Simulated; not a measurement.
Level of theory: DFT PBE, scalar-relativistic, plane waves, PAW. Settings: cutoff 420 eV, Γ-centred meshes spaced at most about 0.3 Å⁻¹, and about 0.25 Å⁻¹ or finer for metals (2π included), Gaussian smearing. No spin polarisation.

All energies are static (0 K, no zero-point motion).

Two relaxed structures of LaTe4:

A.

```
La Te
1.0
     0.00000    4.55773    4.55773
     4.55773    0.00000    4.55773
     4.55773    4.55773    0.00000
La Te
1 4
Direct
  0.50000 0.50000 0.50000
  0.62473 0.12509 0.12509
  0.12509 0.62473 0.12509
  0.12509 0.12509 0.62473
  0.12509 0.12509 0.12509
```

B.

```
La Te
1.0
     4.12688    2.38266    4.34552
    -4.12688    2.38266    4.34552
     0.00000   -4.76531    4.34552
La Te
1 4
Direct
  0.07408 0.07408 0.07408
  0.04191 0.59296 0.04191
  0.04191 0.04191 0.59296
  0.59296 0.04191 0.04191
  0.31979 0.31979 0.31979
```

Question: Which form is favoured at zero pressure, and by what margin per atom?

Answer: B is lower, by 288 meV/atom. A has space group F-43m (No. 216), 37.9 Å³/atom and no gap on its mesh; B has space group R3m (No. 160), 51.3 Å³/atom and no gap. Counting Te atoms around La (those within 1.25 times the shortest such distance or 1.15 times the sum of covalent radii), A has La 12 and B has La 7. B holds Te–Te units of three or more atoms (shortest 2.90 Å); in A the shortest Te–Te distance is 3.22 Å, near bonding range too. The lower one is the more open, so pressure narrows the difference. Both come from invented guesses. The lowest form computed isn't among them: it has space group P4mm (No. 99), 37.5 Å³/atom and lies 29 meV/atom below the best shown.

These runs have no spin–orbit coupling, which can matter for Te. In F-43m, R3m an odd number of electrons in the primitive cell allows no gap without spin; a larger cell or a magnetic state could open one. Cells relaxed within their symmetry can be saddle points. Some structure types and database cells were kept out of the candidates from the start, so a known form may be missing.
